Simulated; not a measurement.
Computed with DFT PBE, scalar-relativistic, plane waves, PAW. Each cell gets a short relaxation within its symmetry: 420 eV, a coarse mesh through Γ, smearing of 0.2 eV, at most 16 steps to 0.08 eV/Å and 0.8 GPa. Magnetic atoms start with parallel moments. Energies are free energies per atom, good to about 0.1 eV/atom between metallic cells, end volumes are rough, and groups of ends are read at 0.1 Å.

Two unrelaxed guesses for InFe2H3:

A.

```
In Fe H
1.0
     3.52903    0.00000    0.00000
    -1.76451    3.05623    0.00000
     0.00000    0.00000    7.24836
In Fe H
1 2 3
Direct
  0.00000 0.00000 0.50000
  0.00000 0.00000 0.22921
  0.00000 0.00000 0.77079
  0.33333 0.66667 0.50000
  0.66667 0.33333 0.50000
  0.00000 0.00000 0.00000
```

B.

```
In Fe H
1.0
     5.17693    0.00000    0.00000
    -2.58846    4.48335    0.00000
     0.00000    0.00000    3.03293
In Fe H
1 2 3
Direct
  0.00000 0.00000 0.50000
  0.66667 0.33333 0.50000
  0.33333 0.66667 0.50000
  0.00000 0.50000 0.00000
  0.50000 0.50000 0.00000
  0.50000 0.00000 0.00000
```

Question: Does the order of the two change on relaxation?

Answer: As given, B is lower by 1.77 eV/atom. Relaxed, B is lower by 0.90 eV/atom, so the order holds. A goes from P6/mmm at 13.0 Å³/atom to P6/mmm at 15.0 Å³/atom and gains 1.04 eV/atom. B goes from P6/mmm at 11.7 Å³/atom to P6/mmm at 9.0 Å³/atom and gains 0.17 eV/atom. The closest pair in A goes from Fe–H at 1.66 Å to Fe–H at 1.64 Å. The closest pair in B goes from Fe–H at 2.13 Å to Fe–H at 1.93 Å. At the end: counting H atoms around Fe and In (those within 1.25 times the shortest such distance or 1.15 times the sum of covalent radii; the shortest distance is added where it is long for a bond), A has In 6, Fe 1 and B has In 12 from 2.8 Å, Fe 6.

With hydrogen, zero-point motion can shift such differences by 10 meV/atom or more. Other magnetic orders may lie lower.

Timing: of two of the runs behind this (PBE cell relaxation; inputs of 6 atoms), the shorter took 28 s of wall time and the longer 38 s, on one thread of Arm Neoverse V1. Launch command: `dft run input.yaml --threads 1 --pin off --max-ram 2560MiB --backend cpu --events-out ev --progress --plain --runs-dir out`. The hosts were shared with other jobs. The program was a development build.
